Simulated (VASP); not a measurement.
Write the native input for VASP 6.6.1 that does the following.

- Task: electrostatic potential
- Functional: LDA
- Potentials or basis: VASP PAW LDA potentials, release 64 (Ca_sv, S)
- Cutoff: 520 eV
- k mesh: 6 × 6 × 4
- Occupations: gaussian, width 0.02 eV
- Spin: no spin polarisation
- Further INCAR settings: ALGO = Normal; EDIFF = 1e-06

The structure of CaS lies in POSCAR:

```
CaS                                     
1.0
    3.9900381032      0.0000000000      0.0000000000
    0.0000000000      3.9900381032      0.0000000000
    0.0000000000      0.0000000000      5.5520367685
  Ca              S             
     2     2
Direct
     0.0000000000000000    0.0000000000000000    0.0000000000000000
     0.5000000000000000    0.5000000000000000    0.5000000000000000
     0.5000000000000000    0.5000000000000000    0.0000000000000000
     0.0000000000000000    0.0000000000000000    0.5000000000000000
```

The cell comes from a database or a generator and needn't be the stable form of this composition.

One way to write it, as run:

INCAR

```
PREC = Accurate
ENCUT = 520
EDIFF = 1E-6
ISMEAR = 0
SIGMA = 0.02
LREAL = F
LASPH = T
NELM = 100
ALGO = Normal
ISIF = 2
LWAVE = F
LCHARG = T
LVHAR = T
```

KPOINTS

```
Automatic mesh
0
Gamma
  6 6 4
```

Potentials or basis: VASP PAW LDA potentials, release 64 (Ca_sv, S).

Command:

```bash
$ cat potpaw_LDA.64/Ca_sv/POTCAR potpaw_LDA.64/S/POTCAR > POTCAR
$ mpirun -np 1 vasp_std > vasp.out
```

It gave:

```
Pressure               : -1.4 GPa
Band gap on the k mesh : 2.01 eV
```

Wall time 23 s on 1 thread of AMD EPYC 9R14 (Zen 4), on a shared host, peak memory 0.15 GiB.
